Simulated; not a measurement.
**Ga2PN: clamped-ion elastic tensor**

These are results of DFT PBE, scalar-relativistic, plane waves, PAW, not measurements. Plane waves to 420 eV; Γ-centred k mesh 12×12×8; Fermi-Dirac smearing of 0.15 eV. No spin polarisation.

The cell, relaxed at this level:
```yaml
crystal:
  lattice:
    - [3.55229, 0.00000, 0.00000]
    - [-1.77615, 3.07638, 0.00000]
    - [0.00000, 0.00000, 5.90508]
  atoms:
    - { symbol: Ga, position: [0.00000, 0.00000, 0.46649] }
    - { symbol: Ga, position: [0.66667, 0.33333, 0.03828] }
    - { symbol: P, position: [0.00000, 0.00000, 0.87029] }
    - { symbol: N, position: [0.66667, 0.33333, 0.37294] }
```

The cell was built by swapping an element in a database structure (itself possibly hypothetical) and relaxing; it need not be the stable form of this composition. In a metal, frequencies and elastic constants depend on the k mesh and the smearing, soft modes and shear constants most. Spin polarisation was left out, and a magnetic state may lie lower. A semilocal functional can close a gap that the real compound has.

(1) Give the clamped-ion elastic constants (GPa, Voigt order xx yy zz yz xz xy, on the axes of the cell above).

(2) And the moduli of a polycrystal (Hill averages)?

## Answers

(1)
C11 = 212.8, C12 = 48.6, C13 = 39.5, C14 = 19.1, C22 = 212.8, C23 = 39.5, C24 = -19.1, C33 = 266.7, C44 = 66.1, C55 = 66.1, C56 = 19.1, C66 = 82.1 GPa; the others vanish.

(2) B = 105 GPa, G = 77 GPa, E = 186 GPa, ν = 0.21.

Cost: 1 run of about 5.6 core-minutes, on Oxide Virtual Turin-like Processor (Zen 5) (shared hosts).